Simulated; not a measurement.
Computed with an electronic-structure code, DFT PBE, scalar-relativistic, plane waves, PAW. All cells share a 420 eV cutoff and Γ-centred k meshes spaced about 0.3 Å⁻¹ or finer (0.25 for metals, 2π included). No spin polarisation.

This relaxed Te₄O cell comes from a structure search over trial cells.

```xyz
5
Lattice="3.1963 0.0000 0.0000 0.0000 3.1963 0.0000 0.0000 0.0000 13.9637" Properties=species:S:1:pos:R:3 pbc="T T T"
Te    0.0000    0.0000    2.0171
Te    0.0000    0.0000   11.9466
Te    0.0000    0.0000    8.8443
Te    0.0000    0.0000    5.1194
O     0.0000    0.0000    0.0000
```

Wave vectors count in units of this cell's reciprocal vectors.

Task: Is it a true minimum?

Result: It is unstable on this q mesh. The phonons on a 2×2×1 q mesh of the computed 5-atom cell go imaginary, to 46i cm⁻¹ at q = (0.00, 0.00, 0.00). (Phonon run: 10×10×4 k mesh, Gaussian smearing of 0.10 eV.) A kick in a repeat of the cell lowered it by 6 meV/atom on a coarse mesh, into C2/c, which no converged run confirmed. Around Te on its first site lie 1 O at 2.02 Å and 5 Te at 3.10–3.20 Å; Te on its second site has 5 Te at 3.10–3.20 Å and 1 Te at 3.72 Å; O is surrounded by 2 Te at 2.02 Å. The phonon run warned that its eigensolver hadn't fully converged.

No dispersion correction is applied, so the spacing and binding between layers, chains or molecules are poorly described. These runs have no spin–orbit coupling, which can matter for Te. Phonons of metals hang on the k mesh and the smearing.

Wall time of the runs, where recorded: PBE cell relaxation (5 atoms), 76 s on one thread; PBE phonon run, 3.5 min on 3 threads. They ran on Intel Xeon 6975P-C (Granite Rapids). Launch command of the longer: `dft run input.yaml --threads 3 --pin off --max-ram 7680MiB --backend cpu --events-out ev --progress --plain --runs-dir out`. This isn't a like-for-like benchmark. The hosts were shared, so the times are rough. The program was a development build.
